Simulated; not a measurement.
**Structures of Te2P3: which is lowest?**

Plane-wave DFT with scalar-relativistic PAW potentials, cutoff 420 eV, Γ-centred meshes chosen by cell and gap, Gaussian smearing with energies taken to zero width. Every cell was relaxed (cell and atoms) in a run of its own, within the symmetry of its start. Functional: PBE.

Relaxed structures (starts from databases or built by putting these elements on another compound's sites):
A. P-3m1, 5 atoms in the computed cell, a = 3.543 Å, c = 11.821 Å; sites (symmetry × multiplicity) Te 3m. × 2, P -3m. × 1 + 3m. × 2; start: built
B. Pn-3m, 10 atoms in the computed cell, a = 6.453 Å; sites (symmetry × multiplicity) Te .-3m × 4, P -42.m × 6; start: built
C. R-3c, 10 atoms in the computed cell, a = 7.159 Å, c = 17.714 Å; sites (symmetry × multiplicity) Te 3. × 12, P .2 × 18; start: built

Rank them by energy. Could pressure change the order?

| structure | group | E − E(lowest) (meV/atom) | V (Å³/atom) | gap on mesh (eV) |
| --- | --- | --- | --- | --- |
| A | P-3m1 | 0.0 | 25.71 | 0.00 |
| C | R-3c | 443 | 26.21 | 0.00 |
| B | Pn-3m | 511 | 26.87 | 0.00 |

A is lowest, 443 meV/atom under C. The lowest is also the densest of these, so pressure wouldn't bring one of the others in at first order. Other structures may lie lower than all of these, and vibrations aren't counted.

Spin-orbit coupling is left out, which matters for the bands of heavy elements.

Time and hardware: 3 timed runs behind this (PBE cell relaxation; inputs of 5 to 10 atoms) needed 93 s to 4.1 min of wall time each, on one thread of AMD EPYC 7R43 (Zen 3). Launch command: `dft run input.yaml --threads 1 --pin off --max-ram 2560MiB --backend cpu --events-out ev --progress --plain --runs-dir out`. The hosts were shared with other jobs. The program was a development build.
